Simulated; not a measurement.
Coordination and 17O quadrupole coupling in WO3 under strain

Cell: a diffraction structure from the COD, relaxed with PBE at fixed cell and then changed (z compressed by 2 %, ions relaxed).

```
W O
1.0
     7.29800    0.00000    0.00000
    -3.64900    6.32025    0.00000
     0.00000    0.00000    3.82102
W O
3 9
Direct
  0.50000 0.00000 0.00000
  0.50000 0.50000 0.00000
  0.00000 0.50000 0.00000
  0.50000 0.00000 0.50000
  0.50000 0.50000 0.50000
  0.00000 0.50000 0.50000
  0.21136 0.42272 0.00000
  0.78864 0.21136 0.00000
  0.57728 0.78864 0.00000
  0.78864 0.57728 0.00000
  0.21136 0.78864 0.00000
  0.42272 0.21136 0.00000
```

Atom numbers follow the list; atoms alike are taken as one site, whose name carries the number of the first.

Method: Kohn–Sham DFT, PBE, plane waves and PAW, scalar-relativistic, 420 eV cutoff, Γ-centred 5×5×8 k-points, Fermi–Dirac smearing 0.02 eV.

Q(17O) = -25.58 mb.

**Question.** Order the O environments from the weakest to the strongest quadrupole coupling.
A. O4: 2 W at 1.91 Å, angle 180°
B. O7: 2 W at 1.89 Å, angle 150°

**Answer.** B (1.31 MHz, η = 0.36), A (2.09 MHz, η = 0.04).

At O7 V_zz runs parallel to the line that joins its two neighbours (within 1°). At O4 V_zz points along the line of its two bonds (within 1°). Like point charges on the first shell alone (each adding as 1/d³) would give the same order.

Without spin–orbit coupling the gradients at and beside W can be off by some per cent, at some sites by more. At this changed cell the PBE pressure is 7 GPa.

Run time: the run behind this (12 atoms in its input) took 7.4 s (wall time) on 4 threads of Arm Neoverse V2, with a peak memory of 0.68 GiB. Command: `dft run input.yaml --threads 4 --pin off --max-ram 8192MiB --backend cpu --events-out ev --progress --plain --runs-dir out`. The host was shared, so the time is rough. The program was a development build.
